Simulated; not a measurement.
Level of theory: DFT PBE, scalar-relativistic, plane waves, PAW. Settings: cutoff 420 eV, Γ-centred meshes spaced at most about 0.3 Å⁻¹ (2π included), Gaussian smearing. No spin polarisation in the final relaxations.

All energies are static (0 K, no zero-point motion).

Two forms of Mg3ZnS4 were relaxed alike.

A. Space group Pm-3m (No. 221), cubic, a = 5.202 Å. Mg has 6 S at 2.60 Å; Zn has 6 S at 2.60 Å; S on a site of symmetry 4/mmm is surrounded by 2 Zn at 2.60 Å and 4 Mg at 2.60 Å; S on a site of symmetry m-3m has 6 Mg at 2.60 Å.

B. Space group I4/mmm (No. 139), tetragonal, a = 5.206 Å, c = 10.385 Å. Around Mg on a site of symmetry -4m2 lie 6 S at 2.60 Å; Mg on a site of symmetry 4/mmm has 6 S at 2.60–2.64 Å; Zn is surrounded by 6 S at 2.55–2.60 Å; around S on a site of symmetry mmm lie 4 Mg at 2.60 Å and 2 Zn at 2.60 Å; around S on a site of symmetry 4mm lie 1 Zn at 2.55 Å and 5 Mg at 2.60–2.64 Å.

**Question.** Which arrangement of the elements on these sites is preferred, and by what margin?

**Answer.** They are level within the accuracy (under 1 meV/atom apart). The two share one framework of sites and differ in which element sits where. A has Mg and Zn ordered on rock salt sites, space group Pm-3m (No. 221), 17.6 Å³/atom and a gap of 0.11 eV on its mesh; B has Mg and Zn ordered on rock salt sites, space group I4/mmm (No. 139), 17.6 Å³/atom and a gap of 0.95 eV. Counting S atoms around Mg and Zn (those within 1.25 times the shortest such distance or 1.15 times the sum of covalent radii), A and B both have Mg 6, Zn 6. Both come from invented guesses. A third cell relaxed alike, in P-43m, lies 66 meV/atom below the lower of the two.

Kohn–Sham gaps at this level usually fall short of measured ones. With atoms moved at random, Pm-3m came back. Other cells relaxed within their symmetry can be saddle points.

Timing: 3 of the runs behind this (PBE cell relaxation; inputs of 8 atoms) took 15 to 44 s of wall time each, on one thread of Intel Xeon 6975P-C (Granite Rapids). Launch command: `dft run input.yaml --threads 1 --pin off --max-ram 2560MiB --backend cpu --events-out ev --progress --plain --runs-dir out`. The hosts were shared with other jobs. The program was a development build.
